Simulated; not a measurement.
HoClO: rattling a relaxed structure

The structure comes from a generated guess, relaxed at this level; another structure or a mixture of phases may lie lower.

These are results of DFT PBE, scalar-relativistic, plane waves, PAW, and for the lanthanide a 4f-in-core norm-conserving potential, not measurements. Settings: cutoff 690 eV, Γ-centred mesh 6×6×4 on the computed 6-atom cell, Gaussian smearing of 0.02 eV; no spin polarisation.

The cell below (6 atoms, space group P4/nmm (No. 129)) is relaxed within its symmetry.

```xyz
6
Lattice="3.7677 0.0000 0.0000 0.0000 3.7677 0.0000 0.0000 0.0000 8.2670" Properties=species:S:1:pos:R:3 pbc="T T T"
Ho    1.8839    0.0000    7.1248
Ho    0.0000    1.8839    1.1422
Cl    0.0000    1.8839    5.6277
Cl    1.8839    0.0000    2.6393
O     0.0000    0.0000    0.0000
O     1.8839    1.8839    0.0000
```

For the test a repeat of it with 12 atoms (edges 3.77, 7.54, 8.27 Å) was strained at random (σ = 1.5 % a component), the atoms were moved at random (σ = 0.05 Å), and all was relaxed again on a coarse 4×2×2 mesh (in the run’s order of axes) with 0.10 eV smearing, with no symmetry imposed.

Weakly bound directions are ill-defined at this level, which has no dispersion term.

Question: Is the structure stable against such a distortion?

Answer: It returns, within 1 meV/atom of the unmoved cell on that mesh and with the same symmetry when read at 0.1 Å (C2/m at 0.01 Å, so small strains and shifts remain). No instability shows in this cell; modes of other wave vectors, which need another repeat, aren't tested.

The lanthanide is trivalent by construction, without f bands, f moments or other valences.

Wall times, where recorded: PBE single point (12 atoms), 17 s; PBE cell relaxation (2 runs, 6 to 12 atoms), 16 to 95 s each. They ran on one thread of Intel Xeon Gold 6455B (Sapphire Rapids). Launch command: `dft run input.yaml --threads 1 --pin off --max-ram 2816MiB --backend cpu --events-out ev --progress --plain --runs-dir out`. Each time covers all that its run computed. The hosts were shared with other jobs. The program was a development build.
